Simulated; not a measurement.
Space group I-42m (No. 121). a = 6.051 Å, b = 6.051 Å, c = 12.077 Å, α = 90.00°, β = 90.00°, γ = 90.00°
```json
{"atom": "Be", "site": "2a", "symmetry": "-42m", "x": "0.0000", "y": "0.0000", "z": "0.0000"}
{"atom": "Zn", "site": "4d", "symmetry": "-4..", "x": "0.5000", "y": "0.0000", "z": "0.2500"}
{"atom": "Zn", "site": "2b", "symmetry": "-42m", "x": "0.5000", "y": "0.5000", "z": "0.0000"}
{"atom": "Te", "site": "8i", "symmetry": "..m", "x": "0.2648", "y": "0.2648", "z": "0.3809"}
```

Equation of state of this BeZn₃Te₄ structure (not necessarily the ground state), with shape and atoms relaxed at each volume where symmetry leaves them free. Level of theory: DFT PBE, scalar-relativistic, plane waves, PAW.

Settings: cutoff 420 eV, Γ-centred mesh 6×6×6 on the computed 8-atom cell, Gaussian smearing of 0.02 eV; no spin polarisation.

```
V (Å³/atom)  E − E(largest V) (meV/atom)  P (GPa)  gap on mesh (eV)
     24.318                        38.99     7.88              1.87
     25.147                         4.84     5.39              1.93
     25.976                       -17.48     3.29              1.89
     26.805                       -29.77     1.51              1.76
     27.634                       -33.57     0.00              1.61
     28.463                       -30.15    -1.28              1.46
     29.292                       -20.62    -2.37              1.32
     30.398                         0.00    -3.56              1.15
```

Fit a third-order Birch–Murnaghan equation, E = E0 + (9V0B0/16)·[(x − 1)³B0' + (x − 1)²(6 − 4x)] with x = (V0/V)^(2/3), to E(V).

V0 = 27.63 Å³/atom, B0 = 46 GPa, B0' = 4.5.

Spin-orbit coupling is left out, which matters for the bands of heavy elements.

The cell was found from a proposed guess, not taken from experiment.

Of two of the runs behind this (PBE cell relaxation; inputs of 8 atoms), the shorter took 38 s of wall time and the longer 89 s, on one thread of Intel Xeon 6975P-C (Granite Rapids). Launch command: `dft run input.yaml --threads 1 --pin off --max-ram 2560MiB --backend cpu --events-out ev --progress --plain --runs-dir out`. The hosts were shared, and the program was a development build.
